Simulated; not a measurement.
# A relaxed cell of SnO against its rivals

Atoms and cell were relaxed at zero pressure (17.7 % in volume from the start). The relaxed cell:

```
CELL_PARAMETERS angstrom
0.00000 2.55639 2.55639
2.55639 0.00000 2.55639
2.55639 2.55639 0.00000
ATOMIC_POSITIONS crystal
Sn 0.00000 0.00000 0.00000
O 0.50000 0.50000 0.50000
```

Space group Fm-3m (No. 225); conventional cell a = 5.113 Å, b = 5.113 Å, c = 5.113 Å, α = 90.00°, β = 90.00°, γ = 90.00°.

All energies were calculated with an electronic-structure code (PBE; 420 eV; 9×9×9 Γ-centred mesh; cold occupations of width 0.011 eV). Spin: none; no U, no spin-orbit coupling.

Problem. What is its formation energy?

Solution. -0.807 eV an atom at 0 K against the elements' lowest computed crystals and the free molecules of gases, with no empirical correction.

Problem. Does it lie on the convex hull?

Solution. Among the phases that we computed and relaxed alike, the lowest mixture with other formulas is 25 % Sn + 75 % SnO$_{2}$ (shares of atoms). The cell lies 401 meV an atom above it, so it would gain by splitting into them. A better structure of the same formula lies lower still, 453 meV an atom under this cell.

The start was: a known structure type with other elements put in, at an estimated volume. An invented cell need not be a known compound.

Caveats: differences under 20 meV an atom lie within the error of meshes and cutoff; the relaxation keeps the start's symmetry, so a distorted cell may lie lower.

Cost: the run behind this (2 atoms in its input) needed 8.8 s (wall time) on 2 threads of Arm Neoverse V1. Command: `dft run input.yaml --threads 2 --pin off --max-ram 3584MiB --backend cpu --events-out ev --progress --plain --runs-dir out`. The host was shared, so the time is rough. The program was a development build.
